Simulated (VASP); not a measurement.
# Ga₃Sb: molecular dynamics at constant energy

Ga₃Sb, I4/mmm (no. 139), 8 atoms in the cell. PBE, molecular dynamics; PAW potentials Sb, Ga (PBE set).

Ensemble: NVE; Starting temperature (K): 1000.

## Input

INCAR:
```
GGA      = PE             # functional
PREC     = Normal         # precision mode
ENCUT    = 200            # plane-wave cutoff, eV
EDIFF    = 1E-6           # SCF threshold, eV
NELMIN   = 4            
NELM     = 60             # most SCF steps
ALGO     = Fast           # electronic algorithm
LREAL    = Auto         
LASPH    = True           # aspherical terms in the spheres
ISMEAR   = -1             # smearing method
SIGMA    = 0.05           # smearing width, eV
ISYM     = 0            
LWAVE    = False          # write WAVECAR
LCHARG   = False          # write CHGCAR
IBRION   = 0              # ionic algorithm
NSW      = 60             # ionic steps
POTIM    = 3.0            # step
TEBEG    = 1000         
ISIF     = 2              # what is computed and relaxed
RANDOM_SEED= 137371 0 0   
MDALGO   = 2            
SMASS    = -3           
KPAR     = 2             
```

KPOINTS:
```
k-points
0
Gamma
  3 3 2
```

POSCAR:
```
Ga3Sb
1.0
    4.3175980000      0.0000000000      0.0000000000
    0.0000000000      4.3175980000      0.0000000000
    0.0000000000      0.0000000000      9.5209680000
Sb Ga
2 6
Direct
    0.0000000000      0.0000000000      0.0000000000
    0.5000000000      0.5000000000      0.5000000000
    0.5000000000      0.5000000000      0.0000000000
    0.5000000000      0.0000000000      0.2500000000
    0.0000000000      0.5000000000      0.2500000000
    0.0000000000      0.0000000000      0.5000000000
    0.0000000000      0.5000000000      0.7500000000
    0.5000000000      0.0000000000      0.7500000000
```

Commands:
```
cat potpaw_PBE.64/Sb/POTCAR potpaw_PBE.64/Ga/POTCAR > POTCAR
mpirun -np 2 vasp_std > vasp.out
```

## Result

- Spread of the conserved energy (meV/atom): 0.09
- Rise of the mean potential energy above the start (meV/atom): 46.7
- Mean temperature (K): 587
- Electronic steps per ionic step after the first: 4.1

Course of the run:

| Time (fs) | Temperature (K) | Potential energy less the first (meV/atom) | Conserved energy less the first (meV/atom) |
|---|---|---|---|
| 3 | 1000 | 0.0 | 0.00 |
| 18 | 951 | 5.6 | -0.01 |
| 30 | 835 | 18.7 | -0.04 |
| 45 | 595 | 45.8 | -0.03 |
| 57 | 384 | 69.6 | 0.01 |
| 72 | 254 | 84.4 | 0.04 |
| 84 | 321 | 76.8 | 0.00 |
| 99 | 530 | 53.2 | -0.04 |
| 111 | 667 | 37.6 | -0.06 |
| 126 | 704 | 33.4 | -0.04 |
| 138 | 640 | 40.7 | -0.01 |
| 153 | 522 | 54.1 | 0.02 |
| 165 | 457 | 61.4 | 0.03 |
| 180 | 445 | 62.8 | 0.02 |

The mean temperature lies below the starting 1000 K, since the atoms start on their sites and part of their kinetic energy turns into potential energy.

REPORT:
```
MDALGO =   2
               SCALING =       0
                 CNEXP =     9.000   14.000
           RANDOM_SEED =            137371                0                0

   original number of atomic DOF:         21
   number of independent constraints:      0
   number of active DOF:                  21

========================================
         MD step No.       1
========================================

  Atomic velocities initialized by STEP_tb

  >Energies
                    E_tot             E_pot             E_kin               EPS                ES
   e_b>   -0.24348435E+02   -0.25253261E+02    0.90482614E+00    0.00000000E+00    0.00000000E+00

  >Temperature
               T_sim     T_inst
   tmprt>   1000.000   1000.001

  >Thermostat:
           s(n+1) sdot(n+1)      s(n)   sdot(n)        Qs
   s_b>   0.00000   0.00000   0.00000   0.00000  -3.00000

           RANDOM_SEED =            137371               48                0

[... steps left out ...]

========================================
         MD step No.      60
========================================

  >Energies
                    E_tot             E_pot             E_kin               EPS                ES
   e_b>   -0.24348276E+02   -0.24750528E+02    0.40225120E+00    0.00000000E+00    0.00000000E+00

  >Temperature
               T_sim     T_inst
   tmprt>   1000.000    444.562

  >Thermostat:
           s(n+1) sdot(n+1)      s(n)   sdot(n)        Qs
   s_b>   0.00000   0.00000   0.00000   0.00000  -3.00000

           RANDOM_SEED =            137371               48                0
```

OSZICAR:
```
N       E                     dE             d eps       ncg     rms          rms(c)
DAV:   1     0.426459673870E+02    0.42646E+02   -0.54073E+03   380   0.529E+02
DAV:   2    -0.214259814840E+02   -0.64072E+02   -0.62201E+02   483   0.108E+02
DAV:   3    -0.253052449603E+02   -0.38793E+01   -0.37209E+01   466   0.262E+01
DAV:   4    -0.253722120241E+02   -0.66967E-01   -0.66440E-01   488   0.309E+00
DAV:   5    -0.253730378374E+02   -0.82581E-03   -0.82537E-03   457   0.311E-01    0.493E+00
RMM:   6    -0.252919415826E+02    0.81096E-01   -0.48550E-02   380   0.942E-01    0.284E+00
RMM:   7    -0.252543424681E+02    0.37599E-01   -0.69472E-02   382   0.122E+00    0.202E-01
RMM:   8    -0.252531713176E+02    0.11712E-02   -0.76906E-03   380   0.438E-01    0.645E-02
RMM:   9    -0.252532498017E+02   -0.78484E-04   -0.12657E-03   394   0.141E-01    0.385E-02
RMM:  10    -0.252532580001E+02   -0.81985E-05   -0.14668E-04   394   0.539E-02    0.825E-03
RMM:  11    -0.252532617279E+02   -0.37277E-05   -0.36389E-05   395   0.223E-02    0.370E-03
RMM:  12    -0.252532614245E+02    0.30335E-06   -0.58577E-06   315   0.102E-02
[... left out ...]
     58 T=   441. E= -.24348241E+02 F= -.24747210E+02 E0= -.24725735E+02  EK= 0.39897E+00 SP= 0.00E+00 SK= 0.00E+00
     59 T=   442. E= -.24348266E+02 F= -.24747748E+02 E0= -.24726335E+02  EK= 0.39948E+00 SP= 0.00E+00 SK= 0.00E+00
[... last step whole ...]
       N       E                     dE             d eps       ncg     rms          rms(c)
DAV:   1    -0.247505241199E+02   -0.27757E-02   -0.11053E-02   479   0.770E-01    0.118E-03
RMM:   2    -0.247505270761E+02   -0.29562E-05   -0.31334E-05   326   0.191E-02    0.537E-04
RMM:   3    -0.247505275457E+02   -0.46960E-06   -0.44276E-06   253   0.693E-03    0.350E-04
RMM:   4    -0.247505275971E+02   -0.51449E-07   -0.52999E-07   135   0.257E-03
     60 T=   445. E= -.24348276E+02 F= -.24750528E+02 E0= -.24729190E+02  EK= 0.40225E+00 SP= 0.00E+00 SK= 0.00E+00
```

Limits: 180 fs of 8 atoms are too short for converged averages; the cell is only 4.3 Å across, so each atom moves in step with near copies of itself.

VASP 6.6.1 took 103 s on 2 cores (Intel Xeon 6975P-C (Granite Rapids)), a shared host.
